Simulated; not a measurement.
A generator proposed this cell of AsSe3.

```
CELL_PARAMETERS angstrom
0.00000 4.99391 4.99391
4.99391 0.00000 4.99391
4.99391 4.99391 0.00000
ATOMIC_POSITIONS crystal
As 0.00000 0.00000 0.00000
As 0.50000 0.50000 0.50000
Se 0.72400 0.27600 0.27600
Se 0.27600 0.72400 0.27600
Se 0.27600 0.72400 0.72400
Se 0.72400 0.27600 0.72400
Se 0.27600 0.27600 0.72400
Se 0.72400 0.72400 0.27600
```

Theory: DFT PBE, scalar-relativistic, plane waves, PAW. Cutoff 420 eV; k points 4×4×4 on the computed 8-atom cell (Γ-centred); Gaussian smearing, width 0.10 eV; no spin polarisation.

Formation energies are uncorrected and refer to the elements' standard structures at the same level.

**Question.** How far from equilibrium is it?

**Answer.** The pressure is 8.6 GPa (it wants to expand), the largest force is 3.34 eV/Å, and the energy is +0.95 eV/atom against the elements. The shortest distance is 2.24 Å.

**Question.** How much does it gain on relaxing, and where does it end?

**Answer.** Relaxing gains about 0.30 eV/atom (the start's value is from the coarse mesh, so the gain is rough) in 9 ionic steps and ends at +0.65 eV/atom on the finer mesh. The symmetry goes from Fm-3m (No. 225) to Pm-3m (No. 221), and the primitive cell from 8 to 4 atoms. The end has the ReO3 type. The volume per atom grows by 6.2 %, from 31.1 to 33.1 Å³. The shortest distance goes from 2.24 Å (As–Se) to 2.55 Å (As–Se). Conventional cell: a = 5.095 Å. Around As lie 6 Se at 2.55 Å; Se is surrounded by 2 As at 2.55 Å.

The last run used a 10×10×10 mesh for its 4-atom cell and Gaussian smearing of 0.10 eV. An odd number of electrons in the primitive cell allows no gap without spin; a larger cell or a magnetic state could open one. The cell is a metal run without spin; a magnetic state may lie lower. The reference forms of As and Se are held partly by dispersion forces, which this level lacks. The relaxation can't lower the symmetry of the start. A structure relaxed within its symmetry needn't be a true minimum. Another cell of AsSe3 relaxed alike, in P4/mmm, lies 0.53 eV/atom lower, so this cell isn't the stable form at this level.

Wall time of the runs, where recorded: PBE single point (8 atoms), 8.1 s; PBE cell relaxation (3 runs, 4 to 8 atoms), 50 s to 1.7 min each. They ran on one thread of Arm Neoverse V2. Launch command: `dft run input.yaml --threads 1 --pin off --max-ram 2560MiB --backend cpu --events-out ev --progress --plain --runs-dir out`. The times give a sense of scale, and aren't a controlled comparison. The hosts were shared, so the times are rough. The program was a development build.
